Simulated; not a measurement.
# What DFT gives for GaAgTe$_{2}$

```
CELL_PARAMETERS angstrom
0.00000 6.09391 0.00000
6.09391 0.00000 0.00000
3.04696 3.04696 -6.05426
ATOMIC_POSITIONS crystal
Ag 0.00000 0.00000 0.00000
Ag 0.75000 0.25000 0.50000
Te 0.37500 0.37500 0.75000
Te 0.62500 0.12500 0.25000
Te 0.87500 0.87500 0.75000
Te 0.12500 0.62500 0.25000
Ga 0.50000 0.50000 0.00000
Ga 0.25000 0.75000 0.50000
```

The numbers come from plane-wave PAW DFT: r2SCAN, no spin polarisation, 500 eV, 5×5×5 Γ-centred k points, tetrahedron occupations. Nothing was relaxed.

(1) What is the formation energy?

(2) Metal or insulator? Give the gap.

(3) Describe some of the short contacts.

(4) Which atom feels the largest force, and which way?

(5) Give the Bader charges.

(6) What does the stress say?

(7) What is the character of the valence top and the conduction bottom?

Origin: a known structure type with other elements, at an estimated volume, so it need not be a known compound. Caveats: empty levels are not fully converged; no spin-orbit coupling, which can shift this gap by tenths of an eV; forces and stress under tetrahedra may miss the slope of the energy.

Answers

(1) -0.27 eV an atom against the elements' usual phases (free molecules for gases, crystals otherwise, with no correction for O₂ or N₂), so it is bound against them; other compounds may still compete. Relaxing would lower it.

(2) The gap is 0.79 eV, direct at the points sampled.

(3) Ag–Te at 2.63 Å: least valence density 0.43 e/Å³ and ELF 0.29 there. Te–Ga at 2.63 Å: least valence density 0.42 e/Å³ and ELF 0.55 there. Both are smooth PAW fields, read partly inside the augmentation spheres.

(4) The largest is on Te3 (and as large on other atoms): 0.99 eV/Å, components (0.99, 0.00, 0.00). It makes 125° with the line to a nearest neighbour, Ag1 at 2.63 Å.

(5) Bader charges in e: Ga +0.70, Ag +0.06, Te -0.38. In the mean Ga gives up most and Te takes most.

(6) The pressure is 5.2 GPa (compression positive), so with the atoms held at these fractions the cell would first expand; the forces are large, so a full relaxation may end otherwise.

(7) Within 0.7 eV of the edges, the states project mainly on Te p (75 %) and Ag d (16 %) below the gap and on Te p (40 %) and Ga s (31 %) above it.

Cost: the run behind this (8 atoms in its input) took 92 s of wall time on one thread (processor not recorded). The program was a development build.
